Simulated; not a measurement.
## Tl₃PS₄ in 6 trial structures

Tl₃PS₄ was placed in 6 structures, borrowed from other compounds or built from prototypes, and relaxed with PBEsol and then r2SCAN+rVV10, symmetry kept. Energies are static, from a final single point; gaps are the least over its mesh and special points. All cells are spin-unpolarised, without nuclear motion, and some may be hypothetical.

```tsv
start	ends in	volume (Å³/atom)	energy, r2SCAN+rVV10 (meV/atom)	gap, r2SCAN+rVV10 (eV)	shaken (PBEsol)
Na3PSe4 type (No. 217)	I-43m	26.80	0	2.03	falls 34 meV
Li3VS4 type (No. 215)	P-43m	55.07	187	2.92	falls 49 meV
Li3SbS4 type (No. 121)	I-42m	33.04	164	0.30	falls 121 meV
Mg3NiO4 type (No. 221)	Pm-3m	21.91	425	metal	falls 171 meV
Ca3MnO4 type (No. 12)	C2/m	22.75	275	0.10	falls 48 meV
Mn3CdTe4 type (No. 160)	R3m	30.10	354	metal	not tested
```
Energies count from the lowest cell; the last column tells what a randomly displaced small cell does when relaxed without symmetry, which tests only the distortions that fit it.

Of the symmetric cells the lowest is the one started from Na3PSe4 type (No. 217), which ends in I-43m (No. 217), 164 meV an atom below the next (Li3SbS4 type (No. 121)). With PBEsol alone and the shaken cells counted, the lowest of the cells computed is the shaken one from Na3PSe4 type (No. 217) (R3m), about 34 meV an atom below the lowest symmetric cell, that from Na3PSe4 type (No. 217). Other structures, not tried here, could lie lower.

The cells shaken are PBEsol's, whose volumes can differ from those tabled by ten per cent. The falls are PBEsol's, in meV an atom on the shaken cell's own mesh; a cell that falls isn't a minimum, and its place in the table may change once it distorts.

The cells in order of energy (the first three):
- Na3PSe4 type (No. 217): I-43m, 26.80 Å³ an atom. Tl is surrounded by 4 S at 3.08 Å; P is surrounded by 4 S at 2.06 Å; S is surrounded by 1 P at 2.06 Å and 3 Tl at 3.08 Å.
- Li3SbS4 type (No. 121): I-42m, 33.04 Å³ an atom. Tl has 4 S at 3.20 Å; Tl has 4 S at 3.06 Å; P has 4 S at 2.05 Å; S has 1 P at 2.05 Å and 3 Tl at 3.06–3.20 Å.
- Li3VS4 type (No. 215): P-43m, 55.07 Å³ an atom. Tl is surrounded by 4 S at 3.11 Å; P is surrounded by 4 S at 2.05 Å; S is surrounded by 1 P at 2.05 Å and 3 Tl at 3.11 Å.

The lowest symmetric cell:
```
CELL_PARAMETERS angstrom
-3.77018 3.77018 3.77018
3.77018 -3.77018 3.77018
3.77018 3.77018 -3.77018
ATOMIC_POSITIONS crystal
Tl 0.00000 0.50000 0.50000
Tl 0.50000 0.00000 0.50000
Tl 0.50000 0.50000 0.00000
P 0.00000 0.00000 0.00000
S 0.31505 0.00000 0.00000
S 0.00000 0.31505 0.00000
S 0.00000 0.00000 0.31505
S 0.68495 0.68495 0.68495
```

Spin-orbit coupling is left out; in compounds of Pb, Bi, Tl or Hg it can lower a gap by up to about 1 eV, split its edges or invert the bands.

For some runs the program warns that the potential is rough where the density is thin, which bears on the empty states there.

Wall time of the runs with 8 atoms in the input: r2SCAN+rVV10 single point (6 runs), 12 to 57 s each; r2SCAN+rVV10 relaxation (6 runs), 24 s to 3.1 min each; PBEsol relaxation (11 runs), 11 s to 4.1 min each. They ran on 4 threads of Arm Neoverse V1 or Arm Neoverse V2. Launch command: `dft run input.yaml --threads 4 --pin off --max-ram 4608MiB --backend cpu --events-out ev --progress --plain --runs-dir out`. Each time covers all that its run computed. The hosts were shared, and the program was a development build.
